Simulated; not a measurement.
## Calculated Mo-97 nuclear quadrupole resonance for Mo2C under strain

Cell: a COD entry, relaxed with PBE at fixed cell and then changed (z stretched by 3 %, ions relaxed).

```
CELL_PARAMETERS angstrom
4.73500 0.00000 0.00000
0.00000 6.02500 0.00000
0.00000 0.00000 5.36630
ATOMIC_POSITIONS crystal
Mo 0.24658 0.12210 0.07824
Mo 0.25342 0.37790 0.57824
Mo 0.74658 0.37790 0.92176
Mo 0.75342 0.12210 0.42176
Mo 0.75342 0.87790 0.92176
Mo 0.74658 0.62210 0.42176
Mo 0.25342 0.62210 0.07824
Mo 0.24658 0.87790 0.57824
C 0.00000 0.37719 0.25000
C 0.50000 0.12281 0.75000
C 0.00000 0.62281 0.75000
C 0.50000 0.87719 0.25000
```

Sites (sets of like atoms) are named by element and the number of their first atom in this list.

The numbers come from a DFT calculation (PBE, plane waves and PAW, scalar-relativistic, 420 eV cutoff, Γ-centred 9×7×9 k-points, Fermi–Dirac smearing 0.05 eV).

Mo-97: I = 5/2, Q = 255.0 mb (year-2017 value). Static lattice, zero field.

(1) At which frequencies do the Mo-97 NQR lines lie?

(2) And for ⁹⁵Mo (I = 5/2, Q = -22.00 mb) on Mo?

## Answers

(1) For I = 5/2 and η = 0 the lines are 3|C_Q|/20 and twice that; η pulls their ratio below 2.

```csv
site,atoms,V_zz (10²¹ V/m²),C_Q (MHz),η,line frequencies (MHz)
Mo,"1, 2, 3, 4, 5, 6, …",-6.06,-37.3,0.53,"7.11, 10.7"
```

(2) C_Q scales with Q to 3.22 MHz, with lines at 0.613, 0.921 MHz.

The run finds no gap above 0.1 eV (a metal, or nearly one), so the gradients can move by 10 % or more with the k-mesh. Without spin–orbit coupling (the program notes it for Mo) the gradients can shift by some per cent, and by up to a factor of two, as the program warns. At this changed cell the PBE pressure is -5 GPa.

Run time: the run behind this (12 atoms in its input) took 30 s of wall time on 4 threads of Intel Xeon 6975P-C (Granite Rapids), with a peak memory of 1.3 GiB. Command: `dft run input.yaml --threads 4 --pin off --max-ram 8192MiB --backend cpu --events-out ev --progress --plain --runs-dir out`. The host was shared with other jobs. The program was a development build.
